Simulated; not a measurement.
Structure: MoWSe4 on the sites of the 2H bulk structure (relaxed group Pmma), at its r2SCAN+rVV10 minimum. The symmetry is Pmma (No. 51, orthorhombic); conventional cell a = 13.118 Å, b = 3.303 Å, c = 5.723 Å, 20.66 Å³ an atom. Around W lie 6 Se at 2.52–2.53 Å; around Mo lie 6 Se at 2.53 Å; around Se lie 2 W at 2.53 Å and 1 Mo at 2.53 Å; around Se lie 1 W at 2.52 Å and 2 Mo at 2.53 Å.

```
W Mo Se
1.0
    13.11785    0.00000    0.00000
     0.00000    3.30307    0.00000
     0.00000    0.00000    5.72274
W Mo Se
2 2 8
Direct
  0.75000 0.50000 0.16554
  0.25000 0.50000 0.83446
  0.25000 0.00000 0.33217
  0.75000 0.00000 0.66783
  0.87644 0.00000 0.33327
  0.37674 0.50000 0.16639
  0.62356 0.00000 0.33327
  0.12326 0.50000 0.16639
  0.87674 0.50000 0.83361
  0.37644 0.00000 0.66673
  0.62326 0.50000 0.83361
  0.12356 0.00000 0.66673
```

4 runs of the program on this cell differ in the functional (and in the settings that go with it). Levels are in eV from each run's valence top; v1 is the last filled band, c1 the first empty one.

Run A, mean stress -1.5 GPa (compression positive):

| point | v5 | v3 | v1 | c1 | c2 | c3 |
| --- | --- | --- | --- | --- | --- | --- |
| Γ | -1.35 | -1.22 | 0.00 | 3.05 | 3.09 | 3.41 |
| X | -1.40 | -1.37 | -0.25 | 3.07 | 3.07 | 3.58 |
| S | -2.43 | -0.95 | -0.84 | 2.68 | 2.68 | 2.88 |

Run B, mean stress -1.5 GPa (compression positive):

| point | v5 | v3 | v1 | c1 | c2 | c3 |
| --- | --- | --- | --- | --- | --- | --- |
| Γ | -1.32 | -1.20 | 0.00 | 2.36 | 2.40 | 2.70 |
| X | -1.37 | -1.34 | -0.24 | 2.38 | 2.38 | 2.87 |
| S | -2.40 | -0.92 | -0.83 | 2.01 | 2.01 | 2.21 |

Run C, mean stress +1.3 GPa (compression positive):

| point | v5 | v3 | v1 | c1 | c2 | c3 |
| --- | --- | --- | --- | --- | --- | --- |
| Γ | -1.20 | -1.11 | 0.00 | 1.87 | 1.90 | 2.19 |
| X | -1.29 | -1.24 | -0.22 | 1.89 | 1.89 | 2.34 |
| S | -2.23 | -0.88 | -0.81 | 1.61 | 1.61 | 1.79 |

Run D, mean stress +3.0 GPa (compression positive):

| point | v5 | v3 | v1 | c1 | c2 | c3 |
| --- | --- | --- | --- | --- | --- | --- |
| Γ | -1.14 | -1.00 | 0.00 | 1.77 | 1.80 | 2.08 |
| X | -1.19 | -1.15 | -0.20 | 1.78 | 1.78 | 2.23 |
| S | -2.09 | -0.83 | -0.77 | 1.51 | 1.51 | 1.68 |

Task: Match the runs to PBE, r2SCAN, HSE06, PBE0.

Result: A is PBE0, B is HSE06, C is r2SCAN, D is PBE. In order of the gap: PBE 0.91, r2SCAN 1.02, HSE06 1.40, PBE0 2.05 eV.

All values are calculated for a non-magnetic cell, which may be hypothetical.

No spin-orbit coupling is included; it can move band edges with weight on the heavy atoms by tenths of an eV.

The stress of a hybrid is loosely converged in these runs.

The meshes of the hybrids are coarse, so their gaps aren't converged to the digits shown.

Cost: 6 timed runs behind this (inputs of 12 atoms) took 11 s to 3.1 min of wall time each (median 25 s), on one NVIDIA H100 GPU, with 2 threads of AMD EPYC 7R13 (Zen 3). Of these: r2SCAN single point, 11 s; PBE band structure, 12 s; r2SCAN+rVV10 relaxation, 35 s; PBE0 single point, 3 min; HSE06 single point, 3.1 min. Each time covers all that its run computed. The hosts were shared with other jobs. The program was a development build.
